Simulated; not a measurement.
## CuPbSeO single point

The input, for the program (plane waves, PAW):

```yaml
crystal:
  lattice:
    - [4.35507, -0.015051, 0.005025]
    - [-0.015051, 4.281669, -0.012501]
    - [0.011367, -0.028277, 9.67431]
  atoms:
    - { symbol: Cu, position: [0.749872, 0.262189, 0.491661] }
    - { symbol: Cu, position: [0.259058, 0.75364, 0.512132] }
    - { symbol: Se, position: [0.245753, 0.271386, 0.345036] }
    - { symbol: Se, position: [0.743837, 0.771484, 0.650329] }
    - { symbol: Pb, position: [0.262822, 0.763236, 0.001392] }
    - { symbol: Pb, position: [0.75939, 0.222961, 0.000551] }
    - { symbol: O, position: [0.265224, 0.273325, 0.927618] }
    - { symbol: O, position: [0.728915, 0.756948, 0.065269] }
kpoints:
  mp_grid: { grid: [4, 4, 2], shift: [0.5, 0.5, 0.5] }
magnetization:
  spin_polarized: true
scf:
  occupations: { method: fermi_dirac }
  lower_state_search: "off"
  max_iter: 200
hamiltonian:
  pseudopotentials: { kind: paw }
  xc: r2scan
  hubbard:
    projectors: all-electron-ortho-atomic
    sites: [{ species: Cu, l: d, u_eff: 5.19 }]
basis:
  ecutwfc: 500
  fft_grid_basis: typed
output:
  forces: true
  stress: true
  eigenvalues: true
  bader: true
  populations: true
  elf: true
  write_potential: true
  volumetric_format: npy
  dos:
    e_range: [-12, 8]
    de: 0.05
    projected: { site_lists: { Cu: [Cu], O: [O], Pb: [Pb], Se: [Se] } }
checkpoint:
  read: saved_state
```

The saved state is an earlier solution for the same cell, perhaps on another mesh. The state carries no moments; the state need not be the lowest.

Output (shortened):

```
SCF iter   1: F=-49192.2508 eV  Δρ=2.42e-3  dr2=6.21e-3  dr2_τ=2.66e-3  dr2_m=0.00e0  M=0.000 μB ∫|m|=0.000 μB
SCF iter   2: F=-49192.2352 eV  Δρ=2.09e-3  dr2=2.88e-2  dr2_τ=6.87e-4  dr2_m=0.00e0  M=0.000 μB ∫|m|=0.000 μB  recentre
SCF iter   3: F=-49192.2574 eV  Δρ=1.96e-3  dr2=4.26e-3  dr2_τ=7.51e-4  dr2_m=0.00e0  M=0.000 μB ∫|m|=0.000 μB
SCF iter   4: F=-49192.2601 eV  Δρ=1.65e-3  dr2=1.26e-3  dr2_τ=5.52e-4  dr2_m=0.00e0  M=0.000 μB ∫|m|=0.000 μB
SCF iter   5: F=-49192.2606 eV  Δρ=1.05e-3  dr2=5.25e-4  dr2_τ=2.24e-4  dr2_m=0.00e0  M=0.000 μB ∫|m|=0.000 μB
SCF iter   6: F=-49192.2610 eV  Δρ=1.06e-4  dr2=4.62e-5  dr2_τ=2.01e-6  dr2_m=0.00e0  M=0.000 μB ∫|m|=0.000 μB
SCF iter   7: F=-49192.2611 eV  Δρ=5.33e-5  dr2=1.22e-5  dr2_τ=4.81e-7  dr2_m=0.00e0  M=0.000 μB ∫|m|=0.000 μB
SCF iter   8: F=-49192.2611 eV  Δρ=2.18e-5  dr2=2.73e-6  dr2_τ=7.03e-8  dr2_m=0.00e0  M=0.000 μB ∫|m|=0.000 μB
SCF iter   9: F=-49192.2611 eV  Δρ=1.30e-5  dr2=2.47e-6  dr2_τ=1.95e-8  dr2_m=0.00e0  M=0.000 μB ∫|m|=0.000 μB
SCF iter  10: F=-49192.2611 eV  Δρ=8.12e-6  dr2=3.65e-7  dr2_τ=3.39e-9  dr2_m=0.00e0  M=0.000 μB ∫|m|=0.000 μB
SCF iter  11: F=-49192.2611 eV  Δρ=3.31e-6  dr2=6.25e-8  dr2_τ=7.89e-10  dr2_m=0.00e0  M=0.000 μB ∫|m|=0.000 μB
Magnetization: 0.0000 μB (55.0000 up, 55.0000 down)
Absolute magnetization: 0.0000 μB (∫|ρ↑−ρ↓|)
Spin contamination: 0.0000 ħ² per cell (⟨S²⟩ above its minimum at these occupations)
Per-site moments (μB) at R_I (Å): [(0.0, 1.0648), (0.0, 1.0321), (0.0, 1.0648), (0.0, 1.0321), (0.0, 0.8760), (0.0, 0.8654), (0.0, 0.9124), (0.0, 0.8654)]
Free energy (F): -49192.2611 eV
Harris-Foulkes:  -49192.2611 eV  (|F-HF|=7.09e-9)
Internal energy: -49192.0707 eV  (E = F + TS)
E sigma→0 (E₀):  -49192.1659 eV
Entropy (-TS):   -0.1904 eV (-23.804 meV/atom)
Fermi energy:    6.8485 eV
--- Per-component energies (eV) ---
  E_band       = -2128.0808
  E_kinetic    = 1767.7438
  E_local      = -21722.9113  (includes V_loc(G=0)·N_el)
  E_nonlocal   = 432.0429
  E_hartree    = 9857.4220
  E_xc         = -921.0040
  E_vxc        = -952.0357  (∫ρ·V_xc dr)
  E_hubbard    = 0.8359  (on-site DFT+U / exact-exchange correction)
  E_vhub       = -49.3726  (the Hubbard potential's part of the band-sum identity)
  E_paw        = -28421.7859  (= ΣΔE_a)
  E_vpaw       = -1380.4576  (= ΣTr[D̂ρ^β])
  E_aug_tail   = 0.0019  (compensation charges beyond the density's cutoff)
  E_vtau       = 62.0724  (kinetic-family band-sum trace: ∫τ·v_τ [+ j·A + Jᵃ·Aᵃ] dr)
  E_ewald      = -10182.1514
  E_core_change = -2.2646  (= ΣΔE_core)
  E_smearing   = -0.1904  (= −TS)
--- Forces (eV/Å), atoms counted from 1 ---
  atom   1  Cu    -0.0229     0.0184     0.0642
  atom   2  Cu    -0.0858     0.0202    -0.2157
  atom   3  Se    -0.0021    -0.0303     0.8581
  atom   4  Se     0.0848     0.0335    -0.7616
  atom   5  Pb    -1.3835    -1.0403    -0.0820
  atom   6  Pb     0.6244     2.5081    -0.5360
  atom   7  O      0.0840     0.0320    -0.7883
  atom   8  O      0.7010    -1.5416     1.4614
--- Stress (GPa, compression-positive) ---
        8.6474       0.7673       0.3636
        0.7673       9.8998      -1.0544
        0.3635      -1.0544      -5.0766
  P = ⅓ Tr σ = 4.4902 GPa (44.902 kbar)
--- Löwdin populations: 8 sites ---
  site symbol       q [e]    m [muB]
     0     Cu     18.4309     0.0000
     1     Cu     18.4313     0.0000
     2     Se     16.6149     0.0000
     3     Se     16.6091     0.0000
     4     Pb     12.9384     0.0000
     5     Pb     12.9422     0.0000
     6      O      6.7788     0.0000
     7      O      6.7821     0.0000
  spilling = 0.0043 (of n_electrons = 110.0000)
--- Bader charges: 8 sites ---
  site symbol  charge [e]  shift [e]    m [muB]
     0     Cu      0.4400     0.0030     0.0000
     1     Cu      0.4385     0.0026     0.0000
     2     Se     -0.6655     0.0027     0.0000
     3     Se     -0.6502     0.0030     0.0000
     4     Pb      1.3611     0.0007     0.0000
     5     Pb      1.3638     0.0006     0.0000
     6      O     -1.1407     0.0000     0.0000
     7      O     -1.1470     0.0013     0.0000
```

Origin: a cell with some sites substituted, so it need not be a known compound. Caveats: the input typed no starting moments; the k mesh is coarse if the cell is a metal; atoms or cell far from equilibrium.

The run behind this (8 atoms in its input) took 2.8 min (wall time) on one thread (processor not recorded). The program was a development build.
